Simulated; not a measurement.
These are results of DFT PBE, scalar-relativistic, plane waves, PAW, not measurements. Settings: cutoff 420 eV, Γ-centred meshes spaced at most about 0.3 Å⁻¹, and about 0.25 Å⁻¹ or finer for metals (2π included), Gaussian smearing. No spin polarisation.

All energies are static (0 K, no zero-point motion).

**Question.** Which of these relaxed structures of GaTe₃O₂ is the lowest in energy?
A.

```
CELL_PARAMETERS angstrom
3.39610 0.00000 0.00000
0.00000 3.39610 0.00000
0.00000 0.00000 11.50330
ATOMIC_POSITIONS crystal
Ga 0.50000 0.50000 0.50000
Te 0.00000 0.00000 0.00000
Te 0.00000 0.00000 0.73134
Te 0.00000 0.00000 0.26866
O 0.50000 0.50000 0.72514
O 0.50000 0.50000 0.27486
```

B.

```
CELL_PARAMETERS angstrom
7.14841 0.00000 0.00000
-3.57420 6.19070 0.00000
0.00000 0.00000 2.94727
ATOMIC_POSITIONS crystal
Ga 0.00000 0.00000 0.00000
Te 0.50000 0.00000 0.50000
Te 0.00000 0.50000 0.50000
Te 0.50000 0.50000 0.50000
O 0.33333 0.66667 0.00000
O 0.66667 0.33333 0.00000
```

C.

```
CELL_PARAMETERS angstrom
4.30399 0.00000 0.00000
0.00000 4.30399 0.00000
0.00000 0.00000 7.99622
ATOMIC_POSITIONS crystal
Ga 0.00000 0.00000 0.00000
Te 0.00000 0.50000 0.50755
Te 0.50000 0.00000 0.49245
Te 0.50000 0.50000 0.00000
O 0.00000 0.50000 0.74480
O 0.50000 0.00000 0.25520
```

D.

```
CELL_PARAMETERS angstrom
1.60423 0.92621 12.77639
-1.60423 0.92621 12.77639
0.00000 -1.85241 12.77639
ATOMIC_POSITIONS crystal
Ga 0.50000 0.50000 0.50000
Te 0.74598 0.74598 0.74598
Te 0.25402 0.25402 0.25402
Te 0.00000 0.00000 0.00000
O 0.19189 0.19189 0.19189
O 0.80811 0.80811 0.80811
```

**Answer.** D. The next of these, C, lies 0.41 eV/atom higher. Forms: D R-3m; C P-4m2; A P4/mmm; B P6/mmm. B holds Te–Te chains (shortest 2.95 Å) (bonds between like non-metal atoms; other contacts aren't counted). All come from invented guesses.

Weakly bound directions are ill-defined at this level, which has no dispersion term (R-3m, P-4m2), and this can change margins and order among such cells. Spin–orbit coupling, which can matter for Te, is left out. In R-3m, P-4m2, P4/mmm, P6/mmm an odd number of electrons in the primitive cell allows no gap without spin; a larger cell or a magnetic state could open one. Cells relaxed within their symmetry can be saddle points. Some types were kept out of the candidates beforehand, so the set may lack a known form.
